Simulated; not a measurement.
**Rb2P3: reading a single point**

```xyz
10
Lattice="-4.9037 0.0000 4.6411 4.9037 0.0000 4.6411 0.0000 7.3757 4.6411" Properties=species:S:1:pos:R:3 pbc="T T T"
Rb   -2.4518    3.6879    6.9617
Rb    2.4518    3.6879    6.9617
P     0.0000    1.0503    1.8175
P     0.0000    6.3254    6.4586
P     0.0000    6.3254   12.1059
P     0.0000    1.0503    7.4648
P     0.0000    2.1168    9.2822
P     0.0000    5.2589    4.6411
Rb   -2.0818    0.0000    4.6411
Rb    2.0818    0.0000    4.6411
```

Level: r2SCAN, no spin polarisation; 500 eV; 4×4×4 Γ-centred mesh; gaussian occupations (width 0.1102 eV); the program, fixed geometry.

Question: What is the character of the valence top and the conduction bottom?

Answer: Within 0.7 eV of the edges, the states project mainly on P p (90 %) below the gap and on P p (55 %), P s (15 %) and Rb s (15 %) above it.

Question: What is the formation energy?

Answer: -0.55 eV an atom against the elements' usual phases (free molecules for gases, crystals otherwise, with no correction for O₂ or N₂), so it is bound against them; other compounds may still compete. Relaxing would lower it.

Question: Where is the largest force?

Answer: The largest is on P3 (and as large on other atoms): 0.87 eV/Å, components (0.00, 0.46, 0.74). It makes 122° with the line to a nearest neighbour, P4 at 2.10 Å.

Question: What is the band gap?

Answer: The gap is 1.12 eV, direct at the points sampled.

Question: Is the cell too large or too small?

Answer: The pressure is 0.7 GPa (compression positive), so with the atoms held at these fractions the cell would first expand; the forces are large, so a full relaxation may end otherwise. The principal stresses -1.2, 1.5, 2.0 GPa differ, so its shape would change too.

Question: How is the charge shared?

Answer: Bader charges in e: Rb +0.80, P -0.53. In the mean Rb gives up most and P takes most.

Origin: a known structure type with other elements, at an estimated volume, so it need not be a known compound.

Cost: the run behind this (10 atoms in its input) needed 2.5 min of wall time on one thread (processor not recorded). The program was a development build.
